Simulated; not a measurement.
## ZrS2: band structure with PBEsol

ZrS2:

```
Zr S
1.0
     4.27540    0.00000    0.00000
    -2.13770    3.70261    0.00000
     0.00000    0.00000    3.60900
Zr S
1 2
Direct
  0.66667 0.33333 0.50000
  0.00000 0.00000 0.50000
  0.33333 0.66667 0.00000
```

The cell was built by a generator and needn't be a form met in nature.

| Property | Result |
| --- | --- |
| Program | unnamed code |
| Task | band structure |
| Functional | PBEsol |
| Potentials or basis | built-in PAW |
| Cutoff | 420 eV (not typed: the program's choice for these potentials) |
| k mesh | 5 × 5 × 5 |
| Occupations | fermi-dirac, width 0.05 eV |
| Spin | no spin polarisation |
| Path | [["G", "M", "K", "G", "A", "L", "H", "A"], ["L", "M"], ["K", "H"]] |
| Points for each segment of the path | 14 |

```json
{
 "Pressure": "-4.2 GPa",
 "Band gap along the path": "none (metal or under the smearing width)"
}
```

Stress tensor (GPa, compression positive):
```
-3.99  0.00  0.00
 0.00 -3.99  0.00
 0.00  0.00 -4.67
```

Levels at the corners of the path, in eV from the Fermi level:
```
point  band 9  band 10  band 11  band 12  band 13  band 14  band 15  band 16
    Γ   -2.96    -1.20    -1.20    -1.06     0.83     1.63     1.63     4.34
    M   -2.94    -2.79    -1.67    -0.86     1.10     1.24     1.33     3.51
    K   -2.55    -2.26    -2.23    -2.23     0.65     2.22     2.79     3.00
    Γ   -2.96    -1.20    -1.20    -1.06     0.83     1.63     1.63     4.34
    A   -3.24    -2.70    -2.57    -2.57     0.69     0.69     3.10     4.74
    L   -3.48    -3.21    -1.86    -0.79     1.55     2.50     2.83     3.12
    H   -4.37    -3.25    -1.78     0.13     0.88     2.25     3.51     3.58
    A   -3.24    -2.70    -2.57    -2.57     0.69     0.69     3.10     4.74
    L   -3.48    -3.21    -1.86    -0.79     1.55     2.50     2.83     3.12
    M   -2.94    -2.79    -1.67    -0.86     1.10     1.24     1.33     3.51
    K   -2.55    -2.26    -2.23    -2.23     0.65     2.22     2.79     3.00
    H   -4.37    -3.25    -1.78     0.13     0.88     2.25     3.51     3.58
```

Run time: 6.2 s on 2 threads of Arm Neoverse V2, on a shared host, peak memory 0.32 GiB.

Caveat: the PAW data sets come from PBE, with cores solved anew for the run's functional, which leaves a small shift of forces and pressure.
